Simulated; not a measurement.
**MoTe2: a single-point run**

Wanted: a converged single-point run for MoTe2, and a check of what comes out. The structure is shown as the input types it. The cell is built on a prototype (3R-MoS2 type) and needn't be the phase found in nature.

Method: density functional or hybrid calculation with the settings of its input, plane waves (as first typed).

2 further runs of the same task are left out: 2 that didn't finish.

## (1) The structure to begin with

The structure is trigonal, space group R3m (No. 160). Conventional cell: a = 3.547 Å, b = 3.547 Å, c = 21.312 Å, α = 90.00°, β = 90.00°, γ = 120.00°. Around Mo (site symmetry 3m) lie 6 Te at 2.72 Å. Around Te (site symmetry 3m) lie 3 Mo at 2.72 Å.

Coordinates:

```cif
data_structure
_symmetry_space_group_name_H-M 'P 1'
_symmetry_Int_Tables_number 1
_cell_length_a 7.3934
_cell_length_b 7.3934
_cell_length_c 7.3934
_cell_angle_alpha 27.757
_cell_angle_beta 27.757
_cell_angle_gamma 27.757
_cell_volume 77.40
loop_
_atom_site_label
_atom_site_type_symbol
_atom_site_fract_x
_atom_site_fract_y
_atom_site_fract_z
_atom_site_occupancy
Mo1 Mo 0.99996 0.99996 0.99996 1
Te1 Te 0.41742 0.41742 0.41742 1
Te2 Te 0.24928 0.24928 0.24928 1
```

## (2) Running it

The input, input.yaml:

```yaml
crystal:
  lattice:
    - [1.7734078865, 1.0238775207, 7.104136672]
    - [-1.7734078865, 1.0238775207, 7.104136672]
    - [0.0, -2.0477550413, 7.104136672]
  atoms:
    - { symbol: Mo, position: [-3.68533e-05, -3.68533e-05, -3.68533e-05] }
    - { symbol: Te, position: [0.4174226666, 0.4174226666, 0.4174226666] }
    - { symbol: Te, position: [0.2492808534, 0.2492808534, 0.2492808534] }
kpoints:
  mp_grid: { grid: [6, 6, 6] }
hamiltonian:
  xc: pbesol
scf:
  occupations: { method: methfessel_paxton, width: 1.5 }
  n_extra_bands: 4
output:
  forces: true
  stress: true
  eigenvalues: true
```

Launch:

```
$ dft run input.yaml --threads 4 --pin off --max-ram 3686MiB --backend cpu --events-out ev --progress --plain --runs-dir out
```

What happens when this is run?

This run ends as converged. That alone doesn't make the input a sound one.

In the input, scf.occupations.method is methfessel_paxton; scf.occupations.width is 1.5. A smearing this wide moves electrons out of filled levels into empty ones.

The test: delete scf.occupations.width (the default then holds) and set scf.occupations.method to fixed.

Cost: of two timed runs behind this (inputs of 3 atoms), the shorter needed 4.4 s of wall time and the longer 5.4 s, on 4 threads (processor not recorded). For example: PBEsol single point, 4.4 s. The program was a development build.
